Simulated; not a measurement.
# armchair graphene nanoribbon (N = 5, H edges): bands by functional and under strain

What gap, if any, does the armchair graphene nanoribbon (N = 5, H edges) have, and how does it change with the functional and under strain?

Main program and level: unnamed code; DFT PBE, plane waves, PAW; relaxation of a wire's period, in the first sound run; inputs show where later runs differ.

## 1. Set-up

The cell holds 14 atoms: 10 C and 4 H. Its edges and angles: a = 13.772 Å, b = 7.000 Å, c = 4.260 Å, α = 90.0°, β = 90.0°, γ = 90.0°. Vacuum lies along a and b. The structure's axis is c.

As a file:

```cif
data_structure
_symmetry_space_group_name_H-M 'P 1'
_symmetry_Int_Tables_number 1
_cell_length_a 13.7720
_cell_length_b 7.0000
_cell_length_c 4.2600
_cell_angle_alpha 90.000
_cell_angle_beta 90.000
_cell_angle_gamma 90.000
_cell_volume 410.68
loop_
_atom_site_label
_atom_site_type_symbol
_atom_site_fract_x
_atom_site_fract_y
_atom_site_fract_z
_atom_site_occupancy
C1 C 0.32142 0.50000 0.00000 1
C2 C 0.50001 0.50000 0.00000 1
C3 C 0.67860 0.50000 0.00000 1
C4 C 0.32142 0.50000 0.33333 1
C5 C 0.50001 0.50000 0.33333 1
C6 C 0.67860 0.50000 0.33333 1
H7 H 0.25414 0.50000 0.45892 1
H8 H 0.74588 0.50000 0.45892 1
C9 C 0.41072 0.50000 0.50000 1
C10 C 0.58931 0.50000 0.50000 1
C11 C 0.41072 0.50000 0.83333 1
C12 C 0.58931 0.50000 0.83333 1
H13 H 0.25414 0.50000 0.87441 1
H14 H 0.74588 0.50000 0.87441 1
```

## 2. The relaxed wire

Band widths follow the bond lengths, so the wire is relaxed first. The atoms and the third cell vector are free; the box across stays fixed as vacuum. A Fermi-Dirac smearing is set since the result may be a metal. The pressure printed is a third of the stress's trace over the whole box, vacuum included; only the stress along the axis is relaxed.

The input, input.yaml:

```yaml
crystal:
  lattice:
    - [13.772, 0.0, 0.0]
    - [0.0, 7.0, 0.0]
    - [0.0, 0.0, 4.26]
  atoms:
    - { symbol: C, position: [0.321423699, 0.5, 0.0] }
    - { symbol: C, position: [0.500011569, 0.5, 0.0] }
    - { symbol: C, position: [0.678599439, 0.5, 0.0] }
    - { symbol: C, position: [0.321423699, 0.5, 0.333333333] }
    - { symbol: C, position: [0.500011569, 0.5, 0.333333333] }
    - { symbol: C, position: [0.678599439, 0.5, 0.333333333] }
    - { symbol: H, position: [0.254138832, 0.5, 0.458920188] }
    - { symbol: H, position: [0.745884306, 0.5, 0.458920188] }
    - { symbol: C, position: [0.410717634, 0.5, 0.5] }
    - { symbol: C, position: [0.589305504, 0.5, 0.5] }
    - { symbol: C, position: [0.410717634, 0.5, 0.833333333] }
    - { symbol: C, position: [0.589305504, 0.5, 0.833333333] }
    - { symbol: H, position: [0.254138832, 0.5, 0.874413146] }
    - { symbol: H, position: [0.745884306, 0.5, 0.874413146] }
kpoints:
  mp_grid: { grid: [1, 1, 19] }
scf:
  occupations: { method: fermi_dirac, width: 0.05 }
hamiltonian:
  xc: pbe
relax:
  cell: { fix: [a, b, alpha, beta, gamma] }
  max_steps: 60
```

The run is started by

```sh
$ dft run input.yaml --threads 8 --pin off --max-ram 16384MiB --backend cpu --events-out ev --progress --plain --runs-dir out
```

Numbers of over 12 decimals in the logs are rounded to 6 here.

Log:

```text
Engine: dft, x86_64-unknown-linux-gnu
Pseudopotentials: kind: paw
Pseudopotential: C, paw, valence charge 4, recommended cutoff 420 eV (normal), C.paw
Pseudopotential: H, paw, valence charge 1, recommended cutoff 420 eV (normal), H.paw
Functional definition: PBE
  parameter kappa = 0.804
  parameter beta = 0.066725
  exchange = pbe_x(kappa = kappa, mu = beta*pi^2/3)
  correlation = pbe_c(beta = beta)
Crystal: 14 atoms, lattice volume = 410.681 Å³
Basis set: ecut = 420 eV, 8035 PW (Γ), exchange–correlation on 192×96×60 points (8 copies of the dense FFT grid, shifted against one another)
Bands: 36, of which v1, the nominal top of the filled ones, is band 22 counted from 1 (21 counted from 0)
Symmetry: 8 space group operations
Space group: Pmmm (ITA 47), of the structure as read, at distance tolerance 7.4e-5 Å
k-points: 10 of 19
Non-local potential: C, projectors of the file, l = 0: 2, l = 1: 2, l = 2: 1
Non-local potential: H, projectors of the file, l = 0: 2, l = 1: 1
PAW form: soft (Blöchl's): semilocal exchange-correlation on the pseudo side does not see the compensation charge
PAW one-centre angular grid: C, 110 points (default); XC on 64 Gauss nodes
PAW one-centre angular grid: H, 110 points (default); XC on 64 Gauss nodes
Initial density: superposition of atomic densities (neutral atoms: chi_scale 0, normalization atom), corrected by the library's trained network
Initial wavefunctions: pseudopotential atomic-orbital guess
Functional: x = pbe(κ = 0.804, μ = 0.219515), c = pbe(β = 0.066725)
SCF iter   1: F=—  HF=-2572.377046 eV  |F-HF|=—  |Δ(HF+E_count)|=         —  Δρ=2.53e-3  dr2=8.85e-2  ethr=1.77e-3  ⟨swp⟩=7.6  Hψ=1984  notcnv=0  defer=34
preconditioner: auto → Resta (q_TF=auto, 1.880 Å⁻¹)  ε∞=1.8  [insulator: Δε(μ)=0.339 eV  Ē_g=13.812 eV  σ=0.050 eV  W_gap=0.93  n_scr=50 (ndim 8)  ℏωp=12.2 eV  f_vac=0.653  D(μ)=0.13/eV (n_scr^D=0)  ε∞_Penn≈1.8  vacuum switching on, ρ_ref=1.4e-2 e/Å³]
SCF iter   2: F=—  HF=-2572.357489 eV  |F-HF|=—  |Δ(HF+E_count)|=   1.96e-2  Δρ=1.79e-3  dr2=1.60e-2  ethr=2.01e-4  ⟨swp⟩=2.3  Hψ=610  notcnv=0  defer=82
SCF iter   3: F=—  HF=-2572.355110 eV  |F-HF|=—  |Δ(HF+E_count)|=   2.38e-3  Δρ=7.51e-4  dr2=2.46e-3  ethr=3.63e-5  ⟨swp⟩=2.0  Hψ=491  notcnv=0  defer=82
SCF iter   4: F=—  HF=-2572.355825 eV  |F-HF|=—  |Δ(HF+E_count)|=   7.15e-4  Δρ=2.38e-4  dr2=2.78e-4  ethr=5.58e-6  ⟨swp⟩=3.0  Hψ=548  notcnv=0  defer=82
SCF iter   5: F=—  HF=-2572.356097 eV  |F-HF|=—  |Δ(HF+E_count)|=   2.72e-4  Δρ=5.70e-5  dr2=1.43e-5  ethr=6.31e-7  ⟨swp⟩=2.1  Hψ=480  notcnv=0  defer=82
SCF iter   6: F=—  HF=-2572.356206 eV  |F-HF|=—  |Δ(HF+E_count)|=   1.09e-4  Δρ=1.87e-5  dr2=1.18e-6  ethr=3.25e-8  ⟨swp⟩=2.0  Hψ=611  notcnv=0  defer=82
SCF iter   7: F=-2572.356206 eV  HF=-2572.356206 eV  |F-HF|=5.70e-8  |Δ(HF+E_count)|=   2.14e-7  Δρ=3.93e-6  dr2=3.01e-8  ethr=2.27e-10  ⟨swp⟩=3.4  Hψ=1293  notcnv=0
SCF 1 converged in 7 iterations: F = -2572.356206 eV  dr2 = 3.01e-8
  greatest PAW one-centre occupation: 0.674 electrons in one spin orbital (limit 2), on the C atom at site 4 (counted from 0), in its partial waves of l = 0
relax step   1: F+E_penalty+E_count = -2572.35620646 eV  Δ(F+E_penalty+E_count) = +0.000e0 eV  max|allowed force component| = 2.483e0 eV/Å  Δτ_max = 0.0000 Å  P = +0.366 GPa  Ω = 410.681 Å³  fix = [a, b, alpha, beta, gamma]  reactions: a +0.381, b +0.093 GPa  (7 SCF iters, dr2 threshold 1.00e-7 eV, accepted)
Crystal: 14 atoms, lattice volume = 415.189 Å³
Basis set: ecut = 420 eV, 8159 PW (Γ), exchange–correlation on 192×96×60 points (8 copies of the dense FFT grid, shifted against one another)
Initial density: handed on by an earlier stage of this run
Initial wavefunctions: those handed on with the density
iter 1 solved again at ethr=1.91e-4 eV; its pass at ethr=3.10e-3 eV (dr2=8.42e-2 eV) is discarded
SCF iter   1: F=—  HF=-2572.579658 eV  |F-HF|=—  |Δ(HF+E_count)|=         —  Δρ=5.54e-3  dr2=8.90e-2  ethr=1.91e-4  ⟨swp⟩=3.7  Hψ=1612  notcnv=0
preconditioner: auto → Resta (q_TF=auto, 1.877 Å⁻¹)  ε∞=1.8  [insulator: Δε(μ)=0.360 eV  Ē_g=13.597 eV  σ=0.050 eV  W_gap=0.95  n_scr=50 (ndim 8)  ℏωp=12.1 eV  f_vac=0.661  D(μ)=0.11/eV (n_scr^D=0)  ε∞_Penn≈1.8  vacuum switching on, ρ_ref=1.3e-2 e/Å³]
SCF iter   2: F=—  HF=-2572.559830 eV  |F-HF|=—  |Δ(HF+E_count)|=   1.98e-2  Δρ=2.36e-3  dr2=1.26e-2  ethr=1.91e-4  ⟨swp⟩=2.1  Hψ=660  notcnv=0
SCF iter   3: F=—  HF=-2572.558773 eV  |F-HF|=—  |Δ(HF+E_count)|=   1.06e-3  Δρ=1.01e-3  dr2=2.19e-3  ethr=2.86e-5  ⟨swp⟩=2.0  Hψ=521  notcnv=0
SCF iter   4: F=—  HF=-2572.558863 eV  |F-HF|=—  |Δ(HF+E_count)|=   8.94e-5  Δρ=2.34e-4  dr2=1.29e-4  ethr=4.99e-6  ⟨swp⟩=2.6  Hψ=602  notcnv=0
SCF iter   5: F=—  HF=-2572.559011 eV  |F-HF|=—  |Δ(HF+E_count)|=   1.49e-4  Δρ=6.04e-5  dr2=1.71e-5  ethr=2.93e-7  ⟨swp⟩=2.1  Hψ=546  notcnv=0
SCF iter   6: F=-2572.559011 eV  HF=-2572.559011 eV  |F-HF|=1.62e-7  |Δ(HF+E_count)|=   4.32e-8  Δρ=1.56e-5  dr2=1.05e-6  ethr=3.18e-9  ⟨swp⟩=3.9  Hψ=1396  notcnv=0
SCF 2 converged in 6 iterations: F = -2572.559011 eV  dr2 = 1.05e-6
  greatest PAW one-centre occupation: 0.675 electrons in one spin orbital (limit 2), on the C atom at site 5 (counted from 0), in its partial waves of l = 0
relax step   2: F+E_penalty+E_count = -2572.55901125 eV  Δ(F+E_penalty+E_count) = -2.028e-1 eV  max|allowed force component| = 7.556e-1 eV/Å  Δτ_max = 0.0522 Å  P = +0.086 GPa  Ω = 415.189 Å³  energy of the carried Pulay correction = -3.885e-3 eV  fix = [a, b, alpha, beta, gamma]  reactions: a +0.360, b +0.081 GPa  (6 SCF iters, dr2 threshold 1.40e-6 eV, accepted)
Crystal: 14 atoms, lattice volume = 415.630 Å³
Basis set: ecut = 420 eV, 8175 PW (Γ), exchange–correlation on 192×96×60 points (8 copies of the dense FFT grid, shifted against one another)
iter 1 solved again at ethr=2.09e-5 eV; its pass at ethr=3.10e-3 eV (dr2=9.20e-3 eV) is discarded
SCF iter   1: F=—  HF=-2572.577646 eV  |F-HF|=—  |Δ(HF+E_count)|=         —  Δρ=1.82e-3  dr2=9.79e-3  ethr=2.09e-5  ⟨swp⟩=2.2  Hψ=1446  notcnv=0
preconditioner: auto → Resta (q_TF=auto, 1.877 Å⁻¹)  ε∞=1.8  [insulator: Δε(μ)=0.415 eV  Ē_g=13.605 eV  σ=0.050 eV  W_gap=0.97  n_scr=50 (ndim 8)  ℏωp=12.1 eV  f_vac=0.660  D(μ)=0.07/eV (n_scr^D=0)  ε∞_Penn≈1.8  vacuum switching on, ρ_ref=1.3e-2 e/Å³]
SCF iter   2: F=—  HF=-2572.575051 eV  |F-HF|=—  |Δ(HF+E_count)|=   2.60e-3  Δρ=7.67e-4  dr2=1.41e-3  ethr=2.09e-5  ⟨swp⟩=2.0  Hψ=501  notcnv=0
SCF iter   3: F=—  HF=-2572.574856 eV  |F-HF|=—  |Δ(HF+E_count)|=   1.95e-4  Δρ=3.03e-4  dr2=2.59e-4  ethr=3.20e-6  ⟨swp⟩=2.0  Hψ=523  notcnv=0
SCF iter   4: F=—  HF=-2572.574955 eV  |F-HF|=—  |Δ(HF+E_count)|=   9.93e-5  Δρ=6.78e-5  dr2=9.96e-6  ethr=5.89e-7  ⟨swp⟩=2.5  Hψ=593  notcnv=0
SCF iter   5: F=-2572.574957 eV  HF=-2572.574958 eV  |F-HF|=1.66e-7  |Δ(HF+E_count)|=   2.43e-6  Δρ=1.54e-5  dr2=7.97e-7  ethr=3.18e-9  ⟨swp⟩=5.0  Hψ=1203  notcnv=0
SCF 3 converged in 5 iterations: F = -2572.574957 eV  dr2 = 7.97e-7
  greatest PAW one-centre occupation: 0.677 electrons in one spin orbital (limit 2), on the C atom at site 5 (counted from 0), in its partial waves of l = 0
relax step   3: F+E_penalty+E_count = -2572.57495737 eV  Δ(F+E_penalty+E_count) = -1.595e-2 eV  max|allowed force component| = 4.847e-2 eV/Å  Δτ_max = 0.0148 Å  P = +0.061 GPa  Ω = 415.630 Å³  energy of the carried Pulay correction = -4.264e-3 eV  fix = [a, b, alpha, beta, gamma]  reactions: a -0.005, b +0.079 GPa  (5 SCF iters, dr2 threshold 1.40e-6 eV, accepted)
[...]
relax step   4: F+E_penalty+E_count = -2572.57508869 eV  Δ(F+E_penalty+E_count) = -1.313e-4 eV  max|allowed force component| = 1.889e-2 eV/Å  Δτ_max = 0.0016 Å  P = +0.020 GPa  Ω = 415.754 Å³  energy of the carried Pulay correction = -4.370e-3 eV  fix = [a, b, alpha, beta, gamma]  reactions: a -0.010, b +0.079 GPa  (4 SCF iters, dr2 threshold 1.47e-7 eV, accepted)
[...]
relax step   5: F+E_penalty+E_count = -2572.57508296 eV  Δ(F+E_penalty+E_count) = +5.731e-6 eV  max|allowed force component| = 3.021e-2 eV/Å  Δτ_max = 0.0026 Å  P = +0.048 GPa  Ω = 415.689 Å³  energy of the carried Pulay correction = -4.314e-3 eV  fix = [a, b, alpha, beta, gamma]  (5 SCF iters, dr2 threshold 2.23e-8 eV, rejected (line search))
[...]
relax step   6: F+E_penalty+E_count = -2572.57512566 eV  Δ(F+E_penalty+E_count) = -3.698e-5 eV  max|allowed force component| = 1.845e-3 eV/Å  Δτ_max = 0.0011 Å  P = +0.026 GPa  Ω = 415.739 Å³  energy of the carried Pulay correction = -4.357e-3 eV  fix = [a, b, alpha, beta, gamma]  reactions: a +0.005, b +0.079 GPa  (7 SCF iters, accepted)
Initial wavefunctions: pseudopotential atomic-orbital guess (no wavefunctions were taken with the density)
iter 1 solved again at ethr=4.42e-7 eV; its pass at ethr=3.10e-3 eV (dr2=1.94e-4 eV) is discarded
SCF iter   1: F=—  HF=-2572.578359 eV  |F-HF|=—  |Δ(HF+E_count)|=         —  Δρ=6.78e-5  dr2=1.33e-6  ethr=4.42e-7  ⟨swp⟩=5.0  Hψ=3201  notcnv=0
preconditioner: auto → Resta (q_TF=auto, 1.876 Å⁻¹)  ε∞=1.8  [insulator: Δε(μ)=0.409 eV  Ē_g=13.612 eV  σ=0.050 eV  W_gap=0.97  n_scr=50 (ndim 8)  ℏωp=12.1 eV  f_vac=0.660  D(μ)=0.07/eV (n_scr^D=0)  ε∞_Penn≈1.8  vacuum switching on, ρ_ref=1.3e-2 e/Å³]
SCF iter   2: F=—  HF=-2572.579252 eV  |F-HF|=—  |Δ(HF+E_count)|=   8.93e-4  Δρ=3.43e-5  dr2=3.23e-7  ethr=3.03e-9  ⟨swp⟩=2.7  Hψ=763  notcnv=0  defer=2
SCF iter   3: F=—  HF=-2572.579644 eV  |F-HF|=—  |Δ(HF+E_count)|=   3.92e-4  Δρ=3.87e-6  dr2=1.95e-8  ethr=7.35e-10  ⟨swp⟩=2.3  Hψ=645  notcnv=0  defer=4
SCF iter   4: F=—  HF=-2572.579653 eV  |F-HF|=—  |Δ(HF+E_count)|=   8.94e-6  Δρ=6.79e-7  dr2=1.62e-9  ethr=4.43e-11  ⟨swp⟩=2.0  Hψ=520  notcnv=0  defer=4
SCF iter   5: F=—  HF=-2572.579653 eV  |F-HF|=—  |Δ(HF+E_count)|=   1.98e-8  Δρ=3.18e-7  dr2=1.10e-9  ethr=3.67e-12  ⟨swp⟩=2.4  Hψ=598  notcnv=0  defer=4
SCF iter   6: F=-2572.579653 eV  HF=-2572.579653 eV  |F-HF|=1.76e-9  |Δ(HF+E_count)|=   1.92e-9  Δρ=8.48e-8  dr2=3.25e-11  ethr=1.00e-12  ⟨swp⟩=3.6  Hψ=1393  notcnv=0
SCF 7 converged in 6 iterations: F = -2572.579653 eV  dr2 = 3.25e-11
relax step   7: F+E_penalty+E_count = -2572.57965280 eV  Δ(F+E_penalty+E_count) = -4.527e-3 eV  max|allowed force component| = 2.491e-3 eV/Å  Δτ_max = 0.0000 Å  P = +0.039 GPa  Ω = 415.739 Å³  fix = [a, b, alpha, beta, gamma]  reactions: a +0.004, b +0.099 GPa  stress off target by 1.27e-2 GPa on what of the cell is left free  SCF on the basis re-selected at this cell (its energy is not comparable with the rows above)  (6 SCF iters)
basis re-selected at this cell: Δ(F+E_penalty+E_count) = -4.527e-3 eV, ΔP = +0.012 GPa vs the last step (what re-selecting the basis moved, of the pressure what is left beyond the Pulay correction that the steps carried, after the strain that the cell walked since its last selection, with what the two solves' SCF thresholds leave and, on support functions, any second-order correction that the steps lacked; it is no m [...]
SCF converged after 6 iterations
Free energy (F): -2572.579653 eV
Harris-Foulkes:  -2572.579653 eV  (|F-HF|=1.76e-9)
Internal energy: -2572.578745 eV  (E = F + TS)
E sigma→0 (E₀):  -2572.579199 eV
Entropy (-TS):   -0.000907 eV (-0.065 meV/atom)
Fermi energy:    -1.355655 eV
--- Per-component energies (eV) ---
  E_band       = -444.327544
  E_kinetic    = 960.471779
  E_local      = -7790.789965  (includes V_loc(G=0)·N_el)
  E_nonlocal   = 280.105407
  E_hartree    = 3407.460163
  E_xc         = -514.419767
  E_vxc        = -638.338869  (∫ρ·V_xc dr)
  E_paw        = -995.597563  (= ΣΔE_a)
  E_vpaw       = -70.690934  (= ΣTr[D̂ρ^β])
  E_aug_tail   = -0.005419  (compensation charges beyond the density's cutoff)
  E_ewald      = 2080.196620
  E_smearing   = -0.000907  (= −TS)
  E_closure    = -0.000000  (closes the sum)
  Σ components = -2572.579653   (vs F -2572.579653, Δ=0.00e0)
--- Forces (eV/Å), atoms counted from 1 ---
  atom   1  C     -0.00249095     0.00000000    -0.00095345
  atom   2  C      0.00000000     0.00000000    -0.00133008
  atom   3  C      0.00249095     0.00000000    -0.00095345
  atom   4  C     -0.00249095     0.00000000     0.00095345
  atom   5  C      0.00000000     0.00000000     0.00133008
  atom   6  C      0.00249095     0.00000000     0.00095345
  atom   7  H     -0.00006720    -0.00000000    -0.00094267
  atom   8  H      0.00006720     0.00000000    -0.00094267
  atom   9  C      0.00163346     0.00000000     0.00084882
  atom  10  C     -0.00163346     0.00000000     0.00084882
  atom  11  C      0.00163346     0.00000000    -0.00084882
  atom  12  C     -0.00163346     0.00000000    -0.00084882
  atom  13  H     -0.00006720     0.00000000     0.00094267
  atom  14  H      0.00006720    -0.00000000     0.00094267
  max |Σ_I F_I| component: 4.34e-19 eV/Å
--- Stress (GPa, compression-positive) ---
        0.003618       0.000000       0.000000
        0.000000       0.099301       0.000000
        0.000000       0.000000       0.012738
  P = ⅓ Tr σ = 0.0386 GPa (0.386 kbar)
--- Relaxed structure (6 steps of the walk, 5 accepted, 1 SCFs on fresh bases) ---
  F+E_penalty+E_count = -2572.57965280 eV   max|allowed force component| = 2.491e-3 eV/Å   (the final SCF, on the basis selected at the relaxed cell)
  cell:  # Å, volume = 415.7392 Å³
    - [13.772, 0.0, 0.0]
    - [0.0, 7.0, 0.0]
    - [0.0, 0.0, 4.312469]
  atoms:
    - { symbol: C, position: [0.322996, 0.500000, 0.00772367] }
    - { symbol: C, position: [0.500011569, 0.500000, -0.000250483] }
    - { symbol: C, position: [0.677027, 0.500000, 0.00772367] }
    - { symbol: C, position: [0.322996, 0.500000, 0.325610] }
    - { symbol: C, position: [0.500011569, 0.500000, 0.333584] }
    - { symbol: C, position: [0.677027, 0.500000, 0.325610] }
    - { symbol: H, position: [0.253305, 0.500000, 0.444400] }
    - { symbol: H, position: [0.746718, 0.500000, 0.444400] }
    - { symbol: C, position: [0.410351, 0.500000, 0.500138] }
    - { symbol: C, position: [0.589672, 0.500000, 0.500138] }
    - { symbol: C, position: [0.410351, 0.500000, 0.833195] }
    - { symbol: C, position: [0.589672, 0.500000, 0.833195] }
    - { symbol: H, position: [0.253305, 0.500000, 0.888933] }
    - { symbol: H, position: [0.746718, 0.500000, 0.888933] }
```

Wall time 24 s (8 threads of Intel Xeon at 2.10GHz (Emerald Rapids), shared host); peak memory 1.1 GiB.

The steps of the relaxation:

```csv
step,energy less that of the first step (eV),largest force component (eV/Å),pressure (GPa),volume (Å³)
1,0.0000,2.4832,0.37,410.68
2,-0.2028,0.7556,0.09,415.19
3,-0.2188,0.0485,0.06,415.63
4,-0.2189,0.0189,0.02,415.75
5,-0.2189,0.0302,0.05,415.69
6,-0.2189,0.0018,0.03,415.74
7*,-0.2234,0.0025,0.04,415.74
```

Relaxation steps marked * repeat the geometry before them on a plane-wave basis chosen anew for their cell, so energy and pressure can jump there. Relaxation step 5 was tried and not accepted.

The run keeps the 8 symmetry operations that it works with, so distortions that break them were not tested.

| cell as run | before | after | change |
| --- | --- | --- | --- |
| c (Å) | 4.260 | 4.312 | +1.2 % |

The atoms that moved most (Å, along periodic axes as changes of fractional coordinates times the final cell, across vacuum about the mean position):

| atom | dx | dy | dz | length |
| --- | --- | --- | --- | --- |
| H7 | -0.011 | 0.000 | -0.063 | 0.064 |
| H8 | 0.011 | 0.000 | -0.063 | 0.064 |
| H13 | -0.011 | 0.000 | 0.063 | 0.064 |
| H14 | 0.011 | 0.000 | 0.063 | 0.064 |
| C3 | -0.022 | 0.000 | 0.033 | 0.040 |
| C1 | 0.022 | 0.000 | 0.033 | 0.040 |
| C6 | -0.022 | 0.000 | -0.033 | 0.040 |
| C4 | 0.022 | 0.000 | -0.033 | 0.040 |

This step gave:

| Property | Result |
| --- | --- |
| energy at zero smearing | -2572.5792 eV |
| cell length along the wire | 4.312 Å |

The cell's length comes to 4.312 Å with spin left out.

[end of part 1 of 3]

[Logs are printed without paths, hosts, clocks, repeated set-up lines and the standing remarks that a program may print on its own settings, such as how far it seeks lower states.]

[Hosts, paths, dates, database ids (printed as entryN), source tags and the programs' standing remarks are cut or masked in the printed files.]
